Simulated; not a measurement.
# Polymorphs of Be3N

All numbers below come from DFT PBE, scalar-relativistic, plane waves, PAW. Settings: cutoff 420 eV, Γ-centred meshes spaced at most about 0.3 Å⁻¹, and about 0.25 Å⁻¹ or finer for metals (2π included), Gaussian smearing. No spin polarisation.

The zero of energy is the elements' standard structures at the same level (N₂ as a molecule); no fitted shifts are applied.

Temperature and zero-point effects are left out. Larger cells and other orderings weren't all tried, so the list isn't exhaustive. In Pmmm, P6/mmm an odd number of electrons in the primitive cell allows no gap without spin; a larger cell or a magnetic state could open one.

Invented guesses were relaxed alike, and ends that match in structure were merged. ΔE counts from the first row. Coordination counts Be atoms around N (those within 1.25 times the shortest such distance or 1.15 times the sum of covalent radii; a plus sign parts nearer from farther groups; a slash parts the counts of unlike sites). The ends were matched against large subsets of the Crystallography Open Database and the Materials Project, so a missing match doesn't prove that a structure is unreported.

```tsv
#	reached from	type and space group	atoms	Å³/atom	coordination	ΔE (meV/atom)	gap on mesh (eV)	in databases
1	random cell without symmetry	Cm (No. 8)	8	8.5	N 5	0	0.00	no match
2	6-connected net, bridging atoms on its edges	Pmmm (No. 47)	12	9.8	N 2+4/6	596	0.00	no match
3	Na3As type (P6_3/mmc)	P6_3/mmc (No. 194)	8	8.7	N 2	991	0.00	no match
4	Li3N type (P6/mmm)	P6/mmm (No. 191)	4	9.4	N 2	1003	0.00	no match
```

The lowest: Space group Cm (No. 8), monoclinic, a = 9.567 Å, b = 2.885 Å, c = 5.013 Å, β = 100.1°. Be on its first site has 1 N at 1.64 Å; around Be on its second site lies 1 N at 1.63 Å; around Be on its third site lies 1 N at 1.62 Å; around Be on its fourth site lie 3 N at 1.67–1.68 Å; around N on its first site lie 5 Be at 1.64–1.67 Å; 3 more sites not described. Its energy over the elements is −0.43 eV/atom. Whether it is stable depends on the other phases of the system, which aren't compared here. An observed structure of this formula, if there is one, may be missing.

```yaml
crystal:
  lattice:
    - [4.78329, -1.44252, 0.00000]
    - [4.78329, 1.44252, 0.00000]
    - [-0.87611, 0.00000, 4.93622]
  atoms:
    - { symbol: Be, position: [0.97493, 0.97493, 0.75780] }
    - { symbol: Be, position: [0.12721, 0.12721, 0.15528] }
    - { symbol: Be, position: [0.46995, 0.46995, 0.20992] }
    - { symbol: Be, position: [0.31433, 0.31433, 0.51677] }
    - { symbol: Be, position: [0.62645, 0.62645, 0.59044] }
    - { symbol: Be, position: [0.79833, 0.79833, 0.00908] }
    - { symbol: N, position: [0.80107, 0.80107, 0.67812] }
    - { symbol: N, position: [0.29889, 0.29889, 0.17757] }
```

The second: Space group Pmmm (No. 47), orthorhombic, a = 3.238 Å, b = 5.356 Å, c = 6.761 Å. Be on a site of symmetry mm2 has 2 N at 1.73 Å and 2 Be at 2.00 Å; Be on a site of symmetry mmm has 2 N at 1.59 Å; around Be on a second site of symmetry mmm lie 2 N at 1.79 Å and 4 Be at 2.00 Å; N on a site of symmetry mm2 has 6 Be at 1.59–1.79 Å; 3 more sites not described. Counting Be atoms around N, the first has N 5 and the second has N 2+4/6. Cells relaxed within their symmetry can be saddle points. Some structure types and database cells were kept out of the candidates from the start, so a known form may be missing.
